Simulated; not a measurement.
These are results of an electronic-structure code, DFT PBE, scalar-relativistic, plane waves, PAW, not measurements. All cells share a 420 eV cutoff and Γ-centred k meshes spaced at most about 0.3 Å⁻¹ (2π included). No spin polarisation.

All energies are static (0 K, no zero-point motion).

Two relaxed structures of Al₃BP₄:

1.

```cif
data_structure
_symmetry_space_group_name_H-M 'P-4m2'
_symmetry_Int_Tables_number 115
_cell_length_a 3.6889
_cell_length_b 3.6889
_cell_length_c 10.8397
_cell_angle_alpha 90.000
_cell_angle_beta 90.000
_cell_angle_gamma 90.000
_cell_volume 147.51
loop_
_atom_site_label
_atom_site_type_symbol
_atom_site_symmetry_multiplicity
_atom_site_Wyckoff_symbol
_atom_site_fract_x
_atom_site_fract_y
_atom_site_fract_z
_atom_site_occupancy
Al1 Al 1 a 0.00000 0.00000 0.00000 1
Al2 Al 2 f 0.50000 0.50000 0.26621 1
B1 B 1 d 0.00000 0.00000 0.50000 1
P1 P 2 g 0.50000 0.00000 0.13323 1
P2 P 2 g 0.00000 0.50000 0.40136 1
```

2.

```cif
data_structure
_symmetry_space_group_name_H-M 'R3m:H'
_symmetry_Int_Tables_number 160
_cell_length_a 3.7319
_cell_length_b 3.7319
_cell_length_c 37.0973
_cell_angle_alpha 90.000
_cell_angle_beta 90.000
_cell_angle_gamma 120.000
_cell_volume 447.43
loop_
_atom_site_label
_atom_site_type_symbol
_atom_site_symmetry_multiplicity
_atom_site_Wyckoff_symbol
_atom_site_fract_x
_atom_site_fract_y
_atom_site_fract_z
_atom_site_occupancy
Al1 Al 3 a 0.66667 0.33333 0.07936 1
Al2 Al 3 a 0.33333 0.66667 0.16701 1
Al3 Al 3 a 0.00000 0.00000 0.25466 1
B1 B 3 a 0.66667 0.33333 0.33188 1
P1 P 3 a 0.66667 0.33333 0.27865 1
P2 P 3 a 0.66667 0.33333 0.01512 1
P3 P 3 a 0.33333 0.66667 0.10316 1
P4 P 3 a 0.00000 0.00000 0.19084 1
```

Task: Which form is favoured at zero pressure, and by what margin per atom?

Result: Cell 1 is lower, by 18 meV/atom. Cell 1 has Al and B ordered on zinc blende sites, space group P-4m2 (No. 115), 18.4 Å³/atom and a gap of 0.97 eV on its mesh; cell 2 has Al and B ordered on zinc blende sites, space group R3m (No. 160), 18.6 Å³/atom and a gap of 1.11 eV. Counting P atoms around Al and B (those within 1.25 times the shortest such distance or 1.15 times the sum of covalent radii, 1.27 where that leaves under three; a plus sign parts nearer from farther groups), cell 1 has Al 4, B 4 and cell 2 has Al 4, B 1+3. In cell 1, Al on a site of symmetry -4m2 is surrounded by 4 P at 2.34 Å; B has 4 P at 2.13 Å; around P on its first site lie 4 Al at 2.34 Å; 2 more sites not described. In cell 2, Al on its first site is surrounded by 4 P at 2.33–2.38 Å; B is surrounded by 1 P at 1.97 Å and 3 P at 2.24 Å; around P on its first site lie 1 B at 1.97 Å and 3 Al at 2.33 Å; 5 more sites not described. Both come from invented guesses. The lowest form computed isn't among them: it has Al and B ordered on wurtzite sites, space group Pmn2_1 (No. 31), 18.3 Å³/atom and lies 78 meV/atom below the best shown.

Kohn–Sham gaps at this level usually fall short of measured ones. Cells relaxed within their symmetry can be saddle points. Some types were kept out of the candidates beforehand, so the set may lack a known form.
